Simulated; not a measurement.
Crystal: AlCl.

```
Al Cl
1.0
     0.00000    2.84863    2.84863
     2.84863    0.00000    2.84863
     2.84863    2.84863    0.00000
Al Cl
1 1
Direct
  0.50000 0.50000 0.50000
  0.00000 0.00000 0.00000
```

The cell was built by a generator and needn't be a form met in nature.

The cell isn't the ideal one: as made, not relaxed: species swapped into the ErSb type (Fm-3m, No. 225).

Base run:

```yaml
Program: an electronic-structure code
Functional: PBE
Potentials_or_basis: built-in PAW
Cutoff: 420 eV
Density_cutoff: 1680 eV
k_mesh: 8 × 8 × 8
Occupations: fermi-dirac, width 0.05 eV
Spin: no spin polarisation
```

Its results: band gap on the k mesh 0.53 eV, direct.

**Question.** The run is repeated on the same cell with these changes: functional from PBE to PBE0; k mesh from 8 × 8 × 8 to 4 × 4 × 4. What comes out?

**Answer.** Band gap on the k mesh 0.62 eV, direct.

Several settings changed at once, so the effect can't be laid on one alone.

Caveats: some runs use coarse meshes; the k mesh misses the band edges, so the gap on the mesh is wider than the one along the path (some runs).

Not every run made on this cell is shown here.

Wall time of the runs with 2 atoms in the input: PBE single point, 0.65 s on one thread of Intel Xeon at 2.3 GHz; PBE0 band structure, 18 s on 2 threads of AMD EPYC 9R45 (Zen 5). This isn't a like-for-like benchmark. The hosts were shared, so the times are rough. The program was a development build.
